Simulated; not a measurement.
Computed with DFT PBE, scalar-relativistic, plane waves, PAW. Settings: cutoff 420 eV, Γ-centred meshes spaced at most about 0.3 Å⁻¹, and about 0.25 Å⁻¹ or finer for metals (2π included), Gaussian smearing. No spin polarisation in the final relaxations.

These are static total energies at zero pressure.

Two forms of Al4Co3Ru were relaxed alike.

A.

```
CELL_PARAMETERS angstrom
5.77474 0.00000 0.00000
0.00000 5.77474 0.00000
0.00000 0.00000 2.91812
ATOMIC_POSITIONS crystal
Al 0.74705 0.74705 0.00000
Al 0.74705 0.25295 0.00000
Al 0.25295 0.74705 0.00000
Al 0.25295 0.25295 0.00000
Co 0.00000 0.50000 0.50000
Co 0.50000 0.00000 0.50000
Co 0.50000 0.50000 0.50000
Ru 0.00000 0.00000 0.50000
```

B.

```
CELL_PARAMETERS angstrom
-2.89713 2.89713 2.89713
2.89713 -2.89713 2.89713
2.89713 2.89713 -2.89713
ATOMIC_POSITIONS crystal
Al 0.50000 0.50000 0.50000
Al 0.00000 0.50000 0.00000
Al 0.50000 0.00000 0.00000
Al 0.00000 0.00000 0.50000
Co 0.50000 0.00000 0.50000
Co 0.00000 0.50000 0.50000
Co 0.50000 0.50000 0.00000
Ru 0.00000 0.00000 0.00000
```

Question: Which arrangement of the elements on these sites is preferred, and by what margin?

Answer: B is lower, by 13 meV/atom. The two share one framework of sites and differ in which element sits where. A has space group P4/mmm (No. 123), 12.2 Å³/atom and no gap on its mesh; B has space group Im-3m (No. 229), 12.2 Å³/atom and no gap. Counting all near atoms (those within 1.25 times the shortest distance at each site; a plus sign parts nearer from farther groups), A and B both have Al 8+6, Co 8+6, Ru 8+6. Both come from invented guesses.

The k mesh leaves some 4 meV/atom of noise in the energy of each metallic cell. Trial moments died out on the coarse mesh in P4/mmm and Im-3m; another magnetic start might hold. Cells relaxed within their symmetry can be saddle points.

Wall times with 8 atoms in the input, where recorded: PBE single point (2 runs), 3.9 to 24 s each; PBE cell relaxation (2 runs), 16 to 36 s each. They ran on one thread of AMD EPYC 9R45 (Zen 5). Launch command: `dft run input.yaml --threads 1 --pin off --max-ram 2560MiB --backend cpu --events-out ev --progress --plain --runs-dir out`. The times give a sense of scale, and aren't a controlled comparison. The hosts were shared with other jobs. The program was a development build.
